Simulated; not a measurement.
TiO2 as a 2H monolayer, relaxed with r2SCAN. The sheet's in-plane cell has a = 2.863 Å, b = 2.863 Å (γ = 120.0°), and its outermost atoms lie 2.23 Å apart along the normal. Ti is surrounded by 6 O at 1.99 Å and 6 Ti at 2.86 Å; O is surrounded by 3 Ti at 1.99 Å.

```
CELL_PARAMETERS angstrom
2.86344 0.00000 0.00000
-1.43172 2.47981 0.00000
0.00000 0.00000 29.34337
ATOMIC_POSITIONS crystal
Ti 0.33333 0.66667 0.30671
O 0.66667 0.33333 0.34476
O 0.66667 0.33333 0.26867
```
Periodic in the plane only; c spans the vacuum.

5 runs of the program on this cell differ in the functional (and in the settings that go with it). Levels are in eV from each run's valence top; v1 is the last filled band, c1 the first empty one.

Run A, mean stress -2.0 N/m (compression positive):

| point | v2 | v1 | c1 | c2 |
| --- | --- | --- | --- | --- |
| Γ | -1.64 | -0.27 | 6.00 | 6.81 |
| M | -1.69 | -0.26 | 4.19 | 6.73 |
| K | -1.83 | -0.52 | 3.78 | 5.89 |

Run B, mean stress 0.0 N/m (compression positive):

| point | v2 | v1 | c1 | c2 |
| --- | --- | --- | --- | --- |
| Γ | -1.67 | -0.25 | 3.58 | 4.60 |
| M | -1.67 | -0.22 | 2.07 | 4.30 |
| K | -1.78 | -0.45 | 1.66 | 3.40 |

Run C, mean stress -0.9 N/m (compression positive):

| point | v2 | v1 | c1 | c2 |
| --- | --- | --- | --- | --- |
| Γ | -1.63 | -0.27 | 5.72 | 6.57 |
| M | -1.67 | -0.25 | 3.92 | 6.47 |
| K | -1.83 | -0.51 | 3.54 | 5.58 |

Run D, mean stress -0.9 N/m (compression positive):

| point | v2 | v1 | c1 | c2 |
| --- | --- | --- | --- | --- |
| Γ | -1.63 | -0.26 | 4.94 | 5.79 |
| M | -1.68 | -0.25 | 3.15 | 5.69 |
| K | -1.82 | -0.50 | 2.77 | 4.80 |

Run E, mean stress +1.0 N/m (compression positive):

| point | v2 | v1 | c1 | c2 |
| --- | --- | --- | --- | --- |
| Γ | -1.30 | -0.33 | 14.05 | 14.59 |
| M | -1.67 | -0.33 | 11.58 | 15.12 |
| K | -1.85 | -0.61 | 11.33 | 14.35 |

**Question.** Match the runs to r2SCAN, HSE06, PBE0, r2SCAN0, Hartree-Fock.

**Answer.** A is r2SCAN0, B is r2SCAN, C is PBE0, D is HSE06, E is Hartree-Fock. In order of the gap: r2SCAN 1.54, HSE06 2.66, PBE0 3.43, r2SCAN0 3.69, Hartree-Fock 11.27 eV. The stress vanishes for r2SCAN, which relaxed the cell.

No spin polarisation and no zero-point or thermal motion; the cell was built from a prototype and may be hypothetical.

The program warns that its thresholds are loose for a hybrid's stress.

The meshes of the hybrids are coarse, so their gaps aren't converged to the digits shown.

Run times: 8 timed runs behind this (inputs of 3 atoms) took 4.4 to 47 s of wall time each (median 31 s), on 2 threads of AMD EPYC 7R13 (Zen 3), plus one NVIDIA H100 GPU for 6 of the runs. Of these: PBE band structure, 4.4 s on 2 threads; r2SCAN single point, 8.3 s on 2 threads; r2SCAN relaxation, 18 s on one NVIDIA H100 GPU, with 2 threads; r2SCAN0 single point, 41 s on one NVIDIA H100 GPU, with 2 threads; PBE0 single point, 42 s on one NVIDIA H100 GPU, with 2 threads; HSE06 single point, 47 s on one NVIDIA H100 GPU, with 2 threads. Each time covers all that its run computed. The hosts were shared, and the program was a development build.
